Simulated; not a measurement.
**Energy ranking of Si₂As₃ structures**

These are results of DFT PBE, scalar-relativistic, plane waves, PAW, not measurements. All cells share a 420 eV cutoff and Γ-centred k meshes spaced at most about 0.3 Å⁻¹ (about 0.25 or finer for metals, 2π included). No spin polarisation.

The zero of energy is the elements' standard structures at the same level; no fitted shifts are applied.

All energies are static (0 K, no zero-point motion). Larger cells and other orderings weren't all tried, so the list isn't exhaustive. Weakly bound directions are ill-defined at this level, which has no dispersion term (P-3m1), and this can change margins and order among such cells. Kohn–Sham gaps at this level usually fall short of measured ones. In Imm2, R-3m an odd number of electrons in the primitive cell allows no gap without spin; a larger cell or a magnetic state could open one. The reference form of As is held partly by dispersion forces, which this level lacks.

Invented guesses were relaxed alike, and ends that match in structure were merged. ΔE counts from the first row. Coordination counts As atoms around Si (those within 1.25 times the shortest such distance or 1.15 times the sum of covalent radii, 1.27 where that leaves under three). The ends were matched against large subsets of the Crystallography Open Database and the Materials Project, so a missing match doesn't prove that a structure is unreported.

| # | reached from | type and space group | atoms | Å³/atom | coordination | ΔE (meV/atom) | gap on mesh (eV) | in databases |
| --- | --- | --- | --- | --- | --- | --- | --- | --- |
| 1 | a cell proposed by chemical analogy | P-3m1 (No. 164) | 10 | 26.6 | Si 3 | 0 | 1.00 | no match |
| 2 | a cell proposed by chemical analogy | Imm2 (No. 44) | 5 | 23.2 | Si 4 | 114 | 0.00 | no match |
| 3 | a cell proposed by chemical analogy | tetradymite, R-3m (No. 166) | 5 | 18.7 | Si 6 | 202 | 0.00 | no match |
| 4 | corundum type (R-3c) | corundum, R-3c (No. 167) | 10 | 19.7 | Si 6 | 272 | 0.00 | no match |

The lowest: Space group P-3m1 (No. 164), trigonal, a = 3.680 Å, c = 22.716 Å. Si on its first site is surrounded by 1 Si at 2.36 Å and 3 As at 2.40 Å; Si on its second site has 1 Si at 2.36 Å and 3 As at 2.40 Å; As on its first site has 3 As at 2.53 Å; As on its second site has 3 Si at 2.40 Å; As on its third site has 3 Si at 2.40 Å. Its energy over the elements is −0.062 eV/atom. It lies below the elements, which doesn't yet make it stable against other compounds or structures. An observed structure of this formula, if there is one, may be missing.

```
CELL_PARAMETERS angstrom
3.67991 0.00000 0.00000
-1.83995 3.18689 0.00000
0.00000 0.00000 22.71643
ATOMIC_POSITIONS crystal
Si 0.00000 0.00000 0.74629
Si 0.00000 0.00000 0.64222
Si 0.00000 0.00000 0.25371
Si 0.00000 0.00000 0.35778
As 0.33333 0.66667 0.03019
As 0.66667 0.33333 0.96981
As 0.33333 0.66667 0.79499
As 0.33333 0.66667 0.59354
As 0.66667 0.33333 0.20501
As 0.66667 0.33333 0.40646
```

The second: Space group Imm2 (No. 44), orthorhombic, a = 3.611 Å, b = 11.430 Å, c = 5.614 Å. Si is surrounded by 4 As at 2.38–2.42 Å; As on a site of symmetry m is surrounded by 3 Si at 2.38–2.42 Å; As on a site of symmetry mm2 is surrounded by 2 Si at 2.39 Å. Counting As atoms around Si, the first has Si 3 and the second has Si 4. The first holds Si–Si pairs (shortest 2.36 Å) and As–As nets (shortest 2.53 Å); in the second the shortest Si–Si distance is 3.61 Å and the shortest As–As distance is 3.48 Å. Cells relaxed within their symmetry can be saddle points.

```cif
data_structure
_symmetry_space_group_name_H-M 'Imm2'
_symmetry_Int_Tables_number 44
_cell_length_a 3.6113
_cell_length_b 11.4302
_cell_length_c 5.6140
_cell_angle_alpha 90.000
_cell_angle_beta 90.000
_cell_angle_gamma 90.000
_cell_volume 231.74
loop_
_atom_site_label
_atom_site_type_symbol
_atom_site_symmetry_multiplicity
_atom_site_Wyckoff_symbol
_atom_site_fract_x
_atom_site_fract_y
_atom_site_fract_z
_atom_site_occupancy
Si1 Si 4 d 0.50000 0.16698 0.49093 1
As1 As 4 d 0.50000 0.34783 0.26647 1
As2 As 2 b 0.50000 0.00000 0.23521 1
```

Some types were kept out of the candidates beforehand, so the set may lack a known form.
